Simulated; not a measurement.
An input:

```yaml
crystal:
  lattice:
    - [14.0, 0.0, 0.0]
    - [0.0, 14.4, 0.0]
    - [0.0, 0.0, 14.8]
  atoms:
    - { symbol: Nb, position: [0.5, 0.5, 0.5], spin: 5.0 }
  symmetry: { detect: false, time_reversal: true }
hamiltonian:
  xc: r2scan
  pseudopotentials:
    kind: paw
    paw:
      Nb: "pseudopotentials/Nb.paw"
basis:
  ecutwfc: 500
  fft_grid_basis: typed
kpoints:
  mp_grid: { grid: [1, 1, 1], shift: [0, 0, 0] }
magnetization:
  spin_polarized: true
scf:
  occupations: { method: fermi_dirac, width: 0.01 }
```

Output

```
Engine: dft, aarch64-unknown-linux-gnu
Pseudopotentials: kind: paw
Pseudopotential: Nb, paw, valence charge 13, recommended cutoff 500 eV (meta_gga) 
Functional definition: r2SCAN
  parameter k0 = 0.174
  parameter k1 = 0.065
  parameter a1 = 4.9479
  exchange = r2scan_x(k0 = k0, k1 = k1, a1 = a1)
  correlation = r2scan_c
Crystal: 1 atoms, lattice volume = 2983.680 Å³
Basis set: ecut = 500 eV, 75747 PW (Γ), exchange–correlation on 432×432×432 points (64 copies of the dense FFT grid, shifted against one another)
Bands: 13, of which v1, the nominal top of the filled ones, is band 7 counted from 1 (6 counted from 0)
Symmetry: 1 space group operations
k-points: 1
Non-local potential: Nb, projectors of the file, l = 0: 3, l = 1: 2, l = 2: 2, l = 3: 1
PAW form: soft (Blöchl's): semilocal exchange-correlation on the pseudo side does not see the compensation charge
PAW frozen core: Nb, regenerated for the run's functional (the file was generated under x = pbe(κ = 0.804, μ = 0.2195149727645171), c = pbe(β = 0.06672455060314922))
PAW one-centre angular grid: Nb, 590 points (default); XC on 160 Gauss nodes
Initial density: superposition of atomic densities (neutral atoms: chi_scale 0, normalization atom)
Starting moments: Σ|m| = 5 μB on 1 of 1 site
Initial wavefunctions: pseudopotential atomic-orbital guess
Functional: x = r2scan, c = r2scan; τ floored in thin density (d = 2e-4 eV/Å³)
iter 1 solved again at ethr=4.08e-4 eV; its pass at ethr=3.10e-3 eV (dr2=5.31e-2 eV) is discarded
SCF iter   1: F=—  HF=-4556.844828 eV  |F-HF|=—  |Δ(HF+E_count)|=         —  Δρ=6.72e-4 (↑6.72e-4 ↓3.69e-4)  dr2=3.37e-2  dr2_τ=1.99e-3  dr2_m=5.16e-3  M=5.000 μB ∫|m|=5.001 μB  β_m=1.00  ethr=4.08e-4  ⟨swp⟩=2.0  Hψ=197  notcnv=0
Mixer restart at iter 1: flushing history
spin=Collinear: Resta preconditioning applied to the charge; magnetization (m = ρ↑ − ρ↓) channel mixes plain (no charge-response kernel on spin).
SCF iter   2: F=—  HF=-4557.304659 eV  |F-HF|=—  |Δ(HF+E_count)|=         —  Δρ=4.77e-3 (↑4.77e-3 ↓2.43e-4)  dr2=3.79e-1  dr2_τ=1.32e-2  dr2_m=1.55e-1  M=5.000 μB ∫|m|=5.001 μB  β_m=1.00  ethr=2.59e-4  ⟨swp⟩=4.0  Hψ=80  notcnv=0
SCF iter   3: F=—  HF=-4557.198804 eV  |F-HF|=—  |Δ(HF+E_count)|=   1.06e-1  Δρ=7.97e-4 (↑7.97e-4 ↓5.21e-4)  dr2=3.52e-2  dr2_τ=1.41e-3  dr2_m=3.77e-3  M=5.000 μB ∫|m|=5.003 μB  β_m=1.00  ethr=3.85e-4  ⟨swp⟩=5.5  Hψ=97  notcnv=0  defer=3
SCF iter   4: F=—  HF=-4557.192518 eV  |F-HF|=—  |Δ(HF+E_count)|=   6.29e-3  Δρ=3.53e-4 (↑2.82e-4 ↓3.53e-4)  dr2=8.09e-3  dr2_τ=2.83e-4  dr2_m=1.73e-4  M=5.000 μB ∫|m|=5.004 μB  β_m=1.00  ethr=2.71e-4  ⟨swp⟩=4.5  Hψ=74  notcnv=0  defer=3  κ⁻¹=1.0e0(r=1)
SCF iter   5: F=—  HF=-4557.194219 eV  |F-HF|=—  |Δ(HF+E_count)|=   1.70e-3  Δρ=1.52e-4 (↑1.52e-4 ↓1.49e-4)  dr2=9.72e-4  dr2_τ=4.60e-5  dr2_m=7.93e-5  M=5.000 μB ∫|m|=5.004 μB  β_m=1.00  ethr=6.22e-5  ⟨swp⟩=6.0  Hψ=67  notcnv=0  defer=3  κ⁻¹=1.0e-1(r=2)
SCF iter   6: F=—  HF=-4557.195699 eV  |F-HF|=—  |Δ(HF+E_count)|=   1.48e-3  Δρ=9.07e-5 (↑9.07e-5 ↓8.26e-5)  dr2=4.00e-4  dr2_τ=8.18e-6  dr2_m=2.37e-6  M=5.000 μB ∫|m|=5.004 μB  β_m=1.00  ethr=7.47e-6  ⟨swp⟩=5.5  Hψ=80  notcnv=0  defer=4  κ⁻¹=7.1e-3(r=3)
SCF iter   7: F=—  HF=-4557.196920 eV  |F-HF|=—  |Δ(HF+E_count)|=   1.22e-3  Δρ=2.71e-5 (↑2.59e-5 ↓2.71e-5)  dr2=7.68e-5  dr2_τ=1.63e-6  dr2_m=1.77e-6  M=5.000 μB ∫|m|=5.004 μB  β_m=1.00  ethr=3.07e-6  ⟨swp⟩=4.0  Hψ=63  notcnv=0  defer=4  κ⁻¹=9.0e-4(r=4)
SCF iter   8: F=—  HF=-4557.197508 eV  |F-HF|=—  |Δ(HF+E_count)|=   5.88e-4  Δρ=9.87e-6 (↑8.36e-6 ↓9.87e-6)  dr2=1.38e-5  dr2_τ=2.84e-7  dr2_m=4.94e-7  M=5.000 μB ∫|m|=5.004 μB  β_m=1.00  ethr=5.91e-7  ⟨swp⟩=4.0  Hψ=61  notcnv=0  defer=4  κ⁻¹=2.9e-4(r=5)
SCF iter   9: F=—  HF=-4557.197767 eV  |F-HF|=—  |Δ(HF+E_count)|=   2.59e-4  Δρ=2.65e-6 (↑2.65e-6 ↓2.37e-6)  dr2=3.29e-7  dr2_τ=8.40e-9  dr2_m=5.90e-8  M=5.000 μB ∫|m|=5.004 μB  β_m=1.00  ethr=1.06e-7  ⟨swp⟩=4.0  Hψ=57  notcnv=0  defer=4  κ⁻¹=6.9e-5(r=6)
SCF iter  10: F=—  HF=-4557.197769 eV  |F-HF|=—  |Δ(HF+E_count)|=   2.15e-6  Δρ=1.49e-6 (↑1.49e-6 ↓1.13e-6)  dr2=1.02e-7  dr2_τ=1.99e-9  dr2_m=1.99e-9  M=5.000 μB ∫|m|=5.004 μB  β_m=1.00  ethr=2.53e-9  ⟨swp⟩=3.5  Hψ=57  notcnv=0  defer=4  κ⁻¹=1.5e-6(r=7)
SCF iter  11: F=—  HF=-4557.197769 eV  |F-HF|=—  |Δ(HF+E_count)|=   1.52e-7  Δρ=1.10e-6 (↑1.10e-6 ↓7.15e-7)  dr2=4.90e-8  dr2_τ=8.62e-10  dr2_m=2.38e-9  M=5.000 μB ∫|m|=5.004 μB  β_m=1.00  ethr=7.86e-10  ⟨swp⟩=2.5  Hψ=52  notcnv=0  defer=4  κ⁻¹=4.4e-7(r=8)
SCF iter  12: F=—  HF=-4557.197771 eV  |F-HF|=—  |Δ(HF+E_count)|=   1.66e-6  Δρ=1.78e-6 (↑1.78e-6 ↓3.56e-7)  dr2=8.17e-8  dr2_τ=1.27e-9  dr2_m=1.51e-8  M=5.000 μB ∫|m|=5.004 μB  β_m=1.00  ethr=3.77e-10  ⟨swp⟩=1.0  Hψ=100  notcnv=0  κ⁻¹=2.3e-7(r=8)
SCF iter  13: F=—  HF=-4557.197771 eV  |F-HF|=—  |Δ(HF+E_count)|=   1.78e-7  Δρ=1.74e-6 (↑1.74e-6 ↓3.62e-7)  dr2=8.04e-8  dr2_τ=1.17e-9  dr2_m=1.37e-8  M=5.000 μB ∫|m|=5.004 μB  β_m=1.00  ethr=3.77e-10  ⟨swp⟩=2.0  Hψ=47  notcnv=0  κ⁻¹=2.3e-7(r=8)
SCF iter  14: F=—  HF=-4557.197771 eV  |F-HF|=—  |Δ(HF+E_count)|=   5.00e-8  Δρ=1.86e-6 (↑1.86e-6 ↓3.71e-7)  dr2=9.01e-8  dr2_τ=1.28e-9  dr2_m=1.59e-8  M=5.000 μB ∫|m|=5.004 μB  β_m=1.00  ethr=3.77e-10  ⟨swp⟩=2.0  Hψ=39  notcnv=0  κ⁻¹=4.6e-7(r=8)
iter 15 met the thresholds in force, and the SCF goes on: an eigenvalue changes by 46.93 meV, over its tolerance of 10.00 meV (output.eigenvalues, Limitations)
SCF iter  15: F=-4557.197771 eV  HF=-4557.197771 eV  |F-HF|=4.66e-7  |Δ(HF+E_count)|=   2.53e-7  Δρ=4.13e-7 (↑4.13e-7 ↓1.34e-7)  dr2=3.39e-9  dr2_τ=1.48e-10  dr2_m=1.17e-9  M=5.000 μB ∫|m|=5.004 μB  β_m=1.00  ethr=3.77e-10  ⟨swp⟩=3.0  Hψ=59  notcnv=0  κ⁻¹=1.7e-6(r=8)
SCF iter  16: F=-4557.197771 eV  HF=-4557.197771 eV  |F-HF|=2.48e-7  |Δ(HF+E_count)|=   2.31e-7  Δρ=2.96e-7 (↑2.96e-7 ↓1.11e-7)  dr2=2.14e-9  dr2_τ=4.22e-11  dr2_m=2.87e-10  M=5.000 μB ∫|m|=5.004 μB  ethr=2.61e-11  ⟨swp⟩=1.0  Hψ=96  notcnv=0
SCF 1 converged in 16 iterations: F = -4557.197771 eV  dr2 = 2.14e-9
iteration 16: the least curvature of the free energy that was read at this close is 0.001 (0.131 in the run's own bands): near zero (its residual is 0.002), and the free energy falls along no way that was tried (none was if the reading's last walks met no value under 0.05)
this state was not tested for a lower state beside it, because the mixer in use, unlike msr1, does not test its closes by its own steps (another_mixer; see scf.mixing.algorithm and scf.lower_state_search)
SCF converged after 16 iterations
an eigenvalue changed by more than its tolerance at an iteration that met the thresholds in force, so the SCF went on 1 time: the last check found none over its tolerance
Magnetization: 5.0000 μB (9.0000 up, 4.0000 down)
Absolute magnetization: 5.0045 μB (∫|ρ↑−ρ↓|, with the PAW one-centre terms)
Spin contamination: 0.0025 ħ² per cell (⟨S²⟩ above its minimum at these occupations)
Per-site moments (μB) at R_I (Å): [(4.999868450896524, 5.775)]
Free energy (F): -4557.197771 eV
Harris-Foulkes:  -4557.197771 eV  (|F-HF|=2.48e-7)
Internal energy: -4557.197771 eV  (E = F + TS)
E sigma→0 (E₀):  -4557.197771 eV
Fermi energy:    -3.163427 eV
--- Per-component energies (eV) ---
  E_band       = -345.256912
  E_kinetic    = 392.467292
  E_local      = -2620.739156  (includes V_loc(G=0)·N_el)
  E_nonlocal   = 127.762363
  E_hartree    = 1041.583272
  E_xc         = -165.375335
  E_vxc        = -233.396307  (∫ρ·V_xc dr)
  E_paw        = -3093.084462  (= ΣΔE_a)
  E_vpaw       = -111.917959  (= ΣTr[D̂ρ^β])
  E_aug_tail   = 0.000005  (compensation charges beyond the density's cutoff)
  E_vtau       = 17.400583  (kinetic-family band-sum trace: ∫τ·v_τ [+ j·A + Jᵃ·Aᵃ] dr)
  E_ewald      = -239.619320
  E_core_change = -0.192431  (= ΣΔE_core)
  E_smearing   = -0.000000  (= −TS)
  E_closure    = -0.000000  (closes the sum)
  Σ components = -4557.197771   (vs F -4557.197771, Δ=0.00e0)
--- Band table (eV) ---
  k-point 0 ↑: bands = ["-60.2633", "-35.9620", "-35.8638", "-35.8638", "-4.5225", "-4.1121", "-4.1120", "-3.4750", "-3.4750", "-2.8588", "-1.0557", "-1.0394", "-1.0388"]
  k-point 0 ↓: bands = ["-58.0103", "-33.8746", "-32.8614", "-32.8610", "-0.8776", "-0.4245", "0.2870", "0.3319", "0.3386", "0.5777", "0.5855", "0.6011", "0.6616"]
```

Launched by

```sh
dft run input.yaml --threads 4 --pin off --max-ram 8192MiB --backend cpu --events-out ev --progress --plain --runs-dir out
```

On 4 threads of Arm Neoverse V2 (shared host) this took about 810 s of wall time and 3200 s of CPU time, with 5.8 GiB at the peak.
